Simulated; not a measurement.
Li₃Bi, Na₃Bi, Cs₃Bi: one prototype (BiF3 type), with Li, Na, Cs on the same site. Each was relaxed with r2SCAN in a PAW code, and the gaps are read on those cells (d direct, i indirect). All cells are spin-unpolarised, without nuclear motion, and some may be hypothetical.

```csv
compound,a (Å),"gap, PBE (eV)","gap, r2SCAN (eV)","gap, HSE06 (eV)"
Na3Bi,7.604,0,0.25 d (Γ),0.13 d (Γ)
Cs3Bi,9.360,0.33 i (X → Γ),0.81 i (X → Γ),0.80 i (X → Γ)
```

Q: Fill in the row for Li₃Bi.

A:
```tsv
compound	a (Å)	gap, PBE (eV)	gap, r2SCAN (eV)	gap, HSE06 (eV)
Li3Bi	6.701	0.37 i (K–Γ (0.80) → X)	0.76 i (K–Γ (0.80) → X)	0.81 i (K–Γ (0.80) → X)
```
Li has 4 Li at 2.90 Å and 4 Bi at 2.90 Å; Li has 8 Li at 2.90 Å and 6 Bi at 3.35 Å; Bi has 14 Li at 2.90–3.35 Å.

Spin-orbit coupling is left out; in compounds of Pb, Bi, Tl or Hg it can lower a gap by up to about 1 eV, split its edges or invert the bands.

Where an edge lies off the special points, it is a point of the mesh or the k point where a search put PBE's edge or least direct gap, reused for the other functionals, whose own edges may lie a little apart.

The meshes of the hybrids are coarse, so their gaps aren't converged to the digits shown.

Time and hardware: 17 timed runs behind this (inputs of 4 atoms) needed 1.4 s to 1.9 min of wall time each (median 5.2 s), on 2 threads of various Arm Neoverse and Intel Xeon processors. The hosts were shared with other jobs. The program was a development build.
